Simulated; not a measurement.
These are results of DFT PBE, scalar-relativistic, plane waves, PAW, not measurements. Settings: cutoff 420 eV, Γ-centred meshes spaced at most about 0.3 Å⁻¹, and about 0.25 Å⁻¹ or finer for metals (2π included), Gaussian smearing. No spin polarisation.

Temperature and zero-point effects are left out.

Question: Which of these relaxed structures of Mg₂ZnTe₃ is the lowest in energy?
A.

```
CELL_PARAMETERS angstrom
4.20221 0.00000 0.00000
-2.10111 3.63922 0.00000
0.00000 0.00000 20.32067
ATOMIC_POSITIONS crystal
Mg 0.00000 0.00000 0.00000
Mg 0.00000 0.00000 0.82980
Mg 0.00000 0.00000 0.17020
Mg 0.00000 0.00000 0.50000
Zn 0.00000 0.00000 0.33509
Zn 0.00000 0.00000 0.66491
Te 0.33333 0.66667 0.91495
Te 0.33333 0.66667 0.25579
Te 0.33333 0.66667 0.58554
Te 0.66667 0.33333 0.08505
Te 0.66667 0.33333 0.41446
Te 0.66667 0.33333 0.74421
```

B.

```
CELL_PARAMETERS angstrom
7.27576 0.00000 0.00000
-3.63788 6.30099 0.00000
0.00000 0.00000 4.16564
ATOMIC_POSITIONS crystal
Mg 0.33333 0.66667 0.00000
Mg 0.66667 0.33333 0.00000
Zn 0.00000 0.00000 0.00000
Te 0.50000 0.00000 0.50000
Te 0.50000 0.50000 0.50000
Te 0.00000 0.50000 0.50000
```

C.

```
CELL_PARAMETERS angstrom
7.75321 0.00000 0.00000
-3.87661 6.71448 0.00000
0.00000 0.00000 6.99306
ATOMIC_POSITIONS crystal
Mg 0.66667 0.33333 0.99535
Mg 0.33333 0.66667 0.00465
Mg 0.33333 0.66667 0.49535
Mg 0.66667 0.33333 0.50465
Zn 0.00000 0.00000 0.00000
Zn 0.00000 0.00000 0.50000
Te 0.16532 0.33065 0.75000
Te 0.66935 0.83468 0.75000
Te 0.16532 0.83468 0.75000
Te 0.83468 0.66935 0.25000
Te 0.33065 0.16532 0.25000
Te 0.83468 0.16532 0.25000
```

Answer: A. The next of these, B, lies 0.48 eV/atom higher. Forms: A P-3m1; B P6/mmm; C P6_3/mmc. Counting Te atoms around Mg and Zn (those within 1.25 times the shortest such distance or 1.15 times the sum of covalent radii, 1.27 where that leaves under three; the shortest distance is added where it exceeds 1.18 times the sum of covalent radii): A has Mg 6, Zn 6; B has Mg 6, Zn 12 from 4.2 Å; C has Mg 3, Zn 6. All come from invented guesses. The lowest form computed isn't among them: it has Mg and Zn ordered on wurtzite sites, space group P6_3mc (No. 186), 32.8 Å³/atom and lies 135 meV/atom below the best shown.

Spin–orbit coupling, which can matter for Te, is left out. Zn atoms have no neighbour within bonding distance in P6/mmm, so such a cell has in effect fallen apart. Cells relaxed within their symmetry can be saddle points. Some types were kept out of the candidates beforehand, so the set may lack a known form.
